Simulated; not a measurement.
# What hybrid functionals make of AcClO

Space group P4/nmm:1 (No. 129). a = 4.244 Å, b = 4.244 Å, c = 7.099 Å, α = 90.00°, β = 90.00°, γ = 90.00°
| atom | site | symmetry | x | y | z |
| --- | --- | --- | --- | --- | --- |
| Ac | 2c | 4mm | 0.5000 | 0.0000 | 0.1789 |
| O | 2a | -4m2 | 0.0000 | 0.0000 | 0.0000 |
| Cl | 2c | 4mm | 0.5000 | 0.0000 | 0.6303 |

All runs: unnamed code, plane waves and PAW, scalar-relativistic (no spin–orbit coupling), 4×4×2 k-mesh, Gaussian smearing of 0.05 eV, no spin polarisation. Semilocal reference PBE: gap 4.35 eV, pressure 1.7 GPa. The hybrids carry no U.

Problem. What gap and pressure does PBE0-type hybrid with an exact-exchange fraction of 0.35 give at this geometry?

Solution. Gap 7.30 eV, pressure -0.5 GPa.

Problem. And the other functionals?

Solution. 
```json
{"functional": "PBE0-type hybrid with an exact-exchange fraction taken as 1/ε∞", "gap": "6.43 eV", "pressure (GPa)": "0.1", "cutoff (eV)": "600", "core-seconds": "1100"}
{"functional": "HSE06-type hybrid with an exact-exchange fraction of 0.4", "gap": "6.57 eV", "pressure (GPa)": "-0.8", "cutoff (eV)": "600", "core-seconds": "980"}
{"functional": "PBE0-type hybrid with an exact-exchange fraction of 0.35", "gap": "7.30 eV", "pressure (GPa)": "-0.5", "cutoff (eV)": "600", "core-seconds": "980"}
{"functional": "LC-wPBE", "gap": "10.92 eV", "pressure (GPa)": "-0.4", "cutoff (eV)": "600", "core-seconds": "1000"}
```

In the PBE0 form the gap grows almost linearly with the exact-exchange fraction, by 0.84 eV for each tenth. The dielectric-dependent PBE0 form takes the fraction 0.247 = 1/ε∞, that is ε∞ = 4.0. On shared hosts the hybrid runs at the reference's cutoff took roughly 62 to 68 times the core time of the semilocal one on the same mesh, with some more bands. Of 5 runs of this kind 1 is left out: 1 is in doubt (a state that may not be the lowest, a dispersion term untested past Rn, a pressure over 10 GPa or a known fault).

Caveats: core times come from shared hosts and scatter; functionals with much or all of the long-range exchange (Hartree–Fock, LC-wPBE, CAM-B3LYP) overshoot the gaps of most solids, bar the widest; gaps are read on a coarse mesh; stress loosely converged; the cell was built from a structure type's sites at the measured volume.

Exact exchange widens the gap of this ionic oxychloride by lowering the filled states relative to the empty ones. With actinium trivalent and its valence shell emptied, the valence band edge should be mainly anion p and the conduction band edge mainly actinium d, perhaps with some f character.

The range of the exchange matters as much as its fraction. The HSE06-type hybrid has more exact exchange than the PBE0-type one at 0.35, yet gives the smaller gap, because its exchange is cut off at long range. LC-wPBE leaves that long-range part unscreened and reaches 10.92 eV. The dielectric-dependent form scales it to the crystal's own screening, which makes 6.43 eV the best-founded estimate here. The nearby HSE06-type value probably reflects a larger fraction offsetting a shorter range, so it is not independent confirmation.

Pressure does not follow the gap, though every hybrid lowers it from the PBE value, which suggests a smaller equilibrium volume than PBE would give. An optical onset could lie below these gaps through electron–hole attraction.

Hardware used for the timed runs behind this: 8 threads of Arm Neoverse V1. The machines were shared with other jobs. The program was a development build.
